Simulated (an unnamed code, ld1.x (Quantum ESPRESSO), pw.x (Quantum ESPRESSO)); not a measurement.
# B: does the TM potential hold in the solid?

```json
{"Element": "boron (B)", "Generator": "ld1.x (Quantum ESPRESSO) 7.5", "Type": "norm-conserving Troullier–Martins (Kleinman–Bylander form)", "Functional": "LDA (PW92)", "Relativity": "scalar-relativistic", "Frozen core": "[He]", "Valence charge": "3", "Reference configuration": "2s2 2p1", "Partial waves": "2s (bound): rc 1.35 bohr; 2p (bound): rc 2.80 bohr; 3d channel at 0.35 Ry: rc 2.40 bohr", "Local potential": "the d channel", "Core correction": "a·sin(br)/r model core inside 1.00 bohr"}
```

Crystal test: sc B in pw.x 7.5, no spin, 17³ k-points, Fermi–Dirac smearing 0.01 Ry, cutoffs 70/280 Ry. The reference is all-electron LAPW (unnamed code) with the same functional, mesh and smearing; V0 and B0 come from Birch–Murnaghan fits to the pressures at five volumes. Errors are pseudo minus all-electron; Δ is the rms difference of the E(V) curves that follow from these fits, minima aligned, over ±6 % about the mean V0. Mesh and smearing are coarse, so the numbers serve the comparison and aren't converged zero-temperature values; the lattice is a test structure that the element need not adopt.

```
V (Å³/atom)  P all-electron (GPa)  P pseudo (GPa)
      6.193                 12.68           -5.35
      6.356                  5.37          -10.51
      6.519                 -1.14          -15.15
      6.682                 -6.94          -19.32
      6.845                -12.11          -23.06
```

All-electron: a0 = 1.865 Å (V0 = 6.49 Å³/atom), B0 = 249.7 GPa.

Pseudopotential: mean pressure error (GPa): -14.25. The pressure does not cross zero within the volumes sampled, so no fit is given. The largest radius (2.80 bohr) exceeds half the bond length (1.77 bohr), so the spheres overlap, which is one possible source of error among others. This is a poor potential for the solid.

Problem. At the middle volume, how do free energy and pressure move when the wave cutoff is lowered (ecutrho kept at four times it)?

Solution.

```
cutoff (Ry)  shift of F (meV/atom)  shift of P (GPa)
         32                  +17.9             +0.16
         42                  +15.2             -0.23
         56                   +4.9             -0.38
```

The run at the middle volume (165 k-points, 5 iterations) took about 2.6 s on one core of a shared host (Neoverse-V1, 32 threads, 247 GiB, load 19).
